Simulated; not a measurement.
Input

```yaml
crystal:
  lattice:
    - [3.6385976766, 0.0, 0.0]
    - [-1.8192988383, 3.1511180221, 0.0]
    - [0.0, 0.0, 5.867070411]
  atoms:
    - { symbol: Dy, position: [0.3333333333, 0.6666666667, 0.25], spin: 4.781 }
    - { symbol: Dy, position: [0.6666666667, 0.3333333333, 0.75], spin: 4.781 }
hamiltonian:
  xc: pbe
  pseudopotentials:
    kind: paw
    paw:
      Dy: "pseudopotentials/Dy.paw"
basis:
  ecutwfc: 420
  fft_grid_basis: typed
kpoints:
  mp_grid: { grid: [13, 13, 7], shift: [0, 0, 0] }
magnetization:
  spin_polarized: true
scf:
  occupations: { method: fermi_dirac, width: 0.05 }
```

and its output:

```
Warning: where this run starts from atoms, the 4f shell of Dy (site 0, from 0) starts with a moment of 4.54 μB, by Hund's first rule and in the place of the 4.78 μB that the deck gives it, the electrons of either spin spread evenly over its orbitals. The first iterations hold it so, then one of them chooses the order of the orbitals in the run's own bands; that SCF has its whole band count from the start. From atoms the spins of two such shells start parallel, and a state with them opposed can lie lower; the other sense is tried behind the close alone, where the run goes by scf.lower_state_search: standard or full and nothing bars that. To start from spheres of the given moment, with no order chosen, type scf.initial_density.shell_occupations: []
Warning: where this run starts from atoms, the 4f shell of Dy (site 1, from 0) starts with a moment of 4.54 μB, by Hund's first rule and in the place of the 4.78 μB that the deck gives it, the electrons of either spin spread evenly over its orbitals. The first iterations hold it so, then one of them chooses the order of the orbitals in the run's own bands; that SCF has its whole band count from the start. From atoms the spins of two such shells start parallel, and a state with them opposed can lie lower; the other sense is tried behind the close alone, where the run goes by scf.lower_state_search: standard or full and nothing bars that. To start from spheres of the given moment, with no order chosen, type scf.initial_density.shell_occupations: []
Engine: dft, x86_64-unknown-linux-gnu
Pseudopotentials: kind: paw
Pseudopotential: Dy, paw, valence charge 20, recommended cutoff 420 eV (normal) 
Functional definition: PBE
  parameter kappa = 0.804
  parameter beta = 0.06672455060314922
  exchange = pbe_x(kappa = kappa, mu = beta*pi^2/3)
  correlation = pbe_c(beta = beta)
Crystal: 2 atoms, lattice volume = 67.270 Å³
Basis set: ecut = 420 eV, 1315 PW (Γ)
Bands: 30, of which v1, the nominal top of the filled ones, is band 20 counted from 1 (19 counted from 0)
Symmetry: 24 space group operations
Space group: P63/mmc (ITA 194), of the structure as read, at distance tolerance 4.1e-5 Å
Magnetic group: BNS 194.263 (UNI 1493), of the structure as read, at distance tolerance 4.1e-5 Å
k-points: 84 of 1183
Non-local potential: Dy, projectors of the file, l = 0: 3, l = 1: 2, l = 2: 2, l = 3: 3
PAW form: soft (Blöchl's): semilocal exchange-correlation on the pseudo side does not see the compensation charge
PAW one-centre angular grid: Dy, 590 points (default); XC on 64 Gauss nodes
Initial density: superposition of atomic densities (chi_scale 0.1, normalization cell)
Initial wavefunctions: pseudopotential atomic-orbital guess
Functional: x = pbe(κ = 0.804, μ = 0.2195149727645171), c = pbe(β = 0.06672455060314922)
SCF iter   1: F=—  HF=-21211.225957 eV  |F-HF|=—  |Δ(HF+E_count)|=         —  Δρ=2.54e-2 (↑5.01e-3 ↓2.54e-2)  dr2=4.42e-1  dr2_m=8.91e-2  M=9.218 μB ∫|m|=9.237 μB  β_m=0.30  ethr=3.10e-3  ⟨swp⟩=5.1  Hψ=18099  notcnv=0  defer=45
spin=Collinear: Kerker preconditioning applied to the charge; magnetization (m = ρ↑ − ρ↓) channel mixes plain (no charge-response kernel on spin).
SCF iter   2: F=—  HF=-21210.430362 eV  |F-HF|=—  |Δ(HF+E_count)|=   7.96e-1  Δρ=1.78e-2 (↑4.32e-3 ↓1.78e-2)  dr2=1.94e-1  dr2_m=5.90e-2  M=9.225 μB ∫|m|=9.248 μB  β_m=0.65  ethr=1.11e-3  ⟨swp⟩=3.0  Hψ=9878  notcnv=0  defer=4
SCF iter   3: F=—  HF=-21210.795258 eV  |F-HF|=—  |Δ(HF+E_count)|=   3.65e-1  Δρ=1.35e-2 (↑5.84e-3 ↓1.35e-2)  dr2=2.24e-1  dr2_m=9.33e-3  M=9.264 μB ∫|m|=9.342 μB  β_m=0.53  ethr=4.85e-4  ⟨swp⟩=2.8  Hψ=8992  notcnv=0  defer=4
SCF iter   4: F=—  HF=-21209.750557 eV  |F-HF|=—  |Δ(HF+E_count)|=    1.04e0  Δρ=2.18e-3 (↑1.33e-3 ↓2.18e-3)  dr2=9.12e-3  dr2_m=7.13e-4  M=9.266 μB ∫|m|=9.352 μB  β_m=0.77  ethr=4.85e-4  ⟨swp⟩=3.0  Hψ=10675  notcnv=0  defer=4
SCF iter   5: F=—  HF=-21209.704937 eV  |F-HF|=—  |Δ(HF+E_count)|=         —  Δρ=2.04e-2 (↑1.22e-3 ↓2.04e-2)  dr2=4.88e-2  dr2_m=6.52e-2  M=9.408 μB ∫|m|=9.419 μB  β_m=0.77  ethr=2.28e-5  ⟨swp⟩=2.0  Hψ=9891  notcnv=0  defer=4
...
SCF iter  24: F=—  HF=-21210.708216 eV  |F-HF|=—  |Δ(HF+E_count)|=   1.42e-6  Δρ=9.99e-6 (↑2.75e-6 ↓9.99e-6)  dr2=5.70e-8  dr2_m=1.21e-8  M=9.438 μB ∫|m|=9.441 μB  β_m=0.37  ethr=4.54e-11  ⟨swp⟩=3.2  Hψ=24015  notcnv=0  defer=51
SCF iter  25: F=—  HF=-21210.708218 eV  |F-HF|=—  |Δ(HF+E_count)|=   1.62e-6  Δρ=6.03e-6 (↑1.22e-6 ↓6.03e-6)  dr2=4.20e-9  dr2_m=5.83e-9  M=9.439 μB ∫|m|=9.442 μB  β_m=0.33  ethr=4.54e-11  ⟨swp⟩=3.1  Hψ=24883  notcnv=0  defer=51
SCF iter  26: F=—  HF=-21210.708219 eV  |F-HF|=—  |Δ(HF+E_count)|=   1.39e-6  Δρ=6.88e-6 (↑1.30e-6 ↓6.88e-6)  dr2=1.34e-8  dr2_m=8.08e-9  M=9.439 μB ∫|m|=9.442 μB  β_m=1.00  ethr=1.05e-11  ⟨swp⟩=3.3  Hψ=28289  notcnv=0  defer=51
SCF iter  27: F=—  HF=-21210.708220 eV  |F-HF|=—  |Δ(HF+E_count)|=   1.40e-6  Δρ=4.52e-6 (↑9.40e-7 ↓4.52e-6)  dr2=7.11e-9  dr2_m=2.98e-9  M=9.439 μB ∫|m|=9.442 μB  β_m=1.00  ethr=1.05e-11  ⟨swp⟩=4.3  Hψ=32874  notcnv=0  defer=51
SCF iter  28: F=—  HF=-21210.708221 eV  |F-HF|=—  |Δ(HF+E_count)|=   2.26e-7  Δρ=5.83e-6 (↑9.12e-7 ↓5.83e-6)  dr2=1.96e-8  dr2_m=4.20e-9  M=9.439 μB ∫|m|=9.442 μB  β_m=0.99  ethr=1.05e-11  ⟨swp⟩=3.2  Hψ=28428  notcnv=0  defer=51
SCF iter  29: F=—  HF=-21210.708221 eV  |F-HF|=—  |Δ(HF+E_count)|=   3.65e-8  Δρ=1.75e-6 (↑7.95e-7 ↓1.75e-6)  dr2=1.55e-9  dr2_m=6.77e-10  M=9.439 μB ∫|m|=9.442 μB  β_m=0.99  ethr=1.05e-11  ⟨swp⟩=3.2  Hψ=23985  notcnv=0  defer=51
SCF iter  30: F=-21210.708221 eV  HF=-21210.708221 eV  |F-HF|=8.45e-9  |Δ(HF+E_count)|=   5.60e-9  Δρ=4.74e-6 (↑1.04e-6 ↓4.74e-6)  dr2=1.05e-8  dr2_m=3.84e-9  M=9.439 μB ∫|m|=9.442 μB  ethr=3.87e-12  ⟨swp⟩=2.6  Hψ=40071  notcnv=0
SCF 2 converged in 30 iterations: F = -21210.708221 eV  dr2 = 1.05e-8
SCF converged after 30 iterations
Magnetization: 9.4390 μB (24.7195 up, 15.2805 down)
Absolute magnetization: 9.4408 μB (∫|ρ↑−ρ↓|, with the PAW one-centre terms)
Spin contamination: 0.1084 ħ² per cell (⟨S²⟩ above its minimum at these occupations)
Per-site moments (μB) at R_I (Å): [(4.6629592927037855, 1.4883626407918769), (4.6629592927037775, 1.4883626407918769)]
Free energy (F): -21210.708221 eV
Harris-Foulkes:  -21210.708221 eV  (|F-HF|=8.45e-9)
Internal energy: -21210.600523 eV  (E = F + TS)
E sigma→0 (E₀):  -21210.654372 eV
Entropy (-TS):   -0.107698 eV (-53.849 meV/atom)
Fermi energy:    11.541992 eV
--- Per-component energies (eV) ---
  E_band       = -36.419928
  E_kinetic    = 727.289598
  E_local      = -7087.873082  (includes V_loc(G=0)·N_el)
  E_nonlocal   = 1564.771227
  E_hartree    = 2929.449442
  E_xc         = -362.771054
  E_vxc        = -416.374117  (∫ρ·V_xc dr)
  E_paw        = -13828.087769  (= ΣΔE_a)
  E_vpaw       = -683.121551  (= ΣTr[D̂ρ^β])
  E_aug_tail   = -0.000008  (compensation charges beyond the density's cutoff)
  E_ewald      = -5153.378877
  E_smearing   = -0.107698  (= −TS)
  E_closure    = -0.000000  (closes the sum)
  Σ components = -21210.708221   (vs F -21210.708221, Δ=0.00e0)
--- Band table (eV; the first three rows and the last of 392) ---
  k-point 0 ↑: bands = ["-35.4134", "-35.3678", "-11.5941", "-11.0996", "-11.0994", "-11.0173", "-11.0171", "-11.0015", "6.5655", "8.1783", "8.1942", "8.2199", "8.2203", "8.2644", "8.2744", "8.2763", "8.2883", "8.8737", "8.8864", "8.8867", "8.9629", "8.9768", "8.9809", "9.5108", "12.4687", "13.5686", "13.5821", "13.6643", "14.1873", "14.2009"]
  k-point 1 ↑: bands = ["-35.4112", "-35.3701", "-11.5665", "-11.0956", "-11.0953", "-11.0327", "-11.0214", "-11.0212", "6.7014", "8.1772", "8.1922", "8.2211", "8.2248", "8.2591", "8.2747", "8.2764", "8.2907", "8.8726", "8.8851", "8.8924", "8.9647", "8.9710", "8.9812", "9.3933", "12.3740", "13.5056", "13.5185", "13.5338", "14.0803", "14.0937"]
  k-point 2 ↑: bands = ["-35.4049", "-35.3764", "-11.4881", "-11.1191", "-11.0841", "-11.0840", "-11.0329", "-11.0327", "7.0916", "8.1762", "8.1872", "8.2240", "8.2364", "8.2486", "8.2698", "8.2815", "8.2931", "8.8695", "8.8734", "8.9055", "8.9531", "8.9691", "8.9811", "9.0198", "12.2876", "13.1954", "13.4297", "13.4421", "13.8407", "13.8536"]
  k-point 195 ↓: bands = ["-33.3190", "-33.3153", "-10.1428", "-10.1150", "-9.7380", "-9.6973", "-9.6662", "-9.6284", "10.1342", "10.3511", "11.3481", "11.3509", "11.4454", "11.4663", "11.4847", "11.4890", "12.0945", "12.1973", "12.3842", "12.4236", "12.4786", "12.4866", "12.4984", "12.5001", "12.5398", "12.5661", "13.4903", "13.6028", "15.0496", "15.7583"]
```

With an open f shell the SCF can settle in more than one state.

Cost: the run behind this (2 atoms in its input) took 2 min of wall time on 4 threads (processor not recorded). The program was a development build.
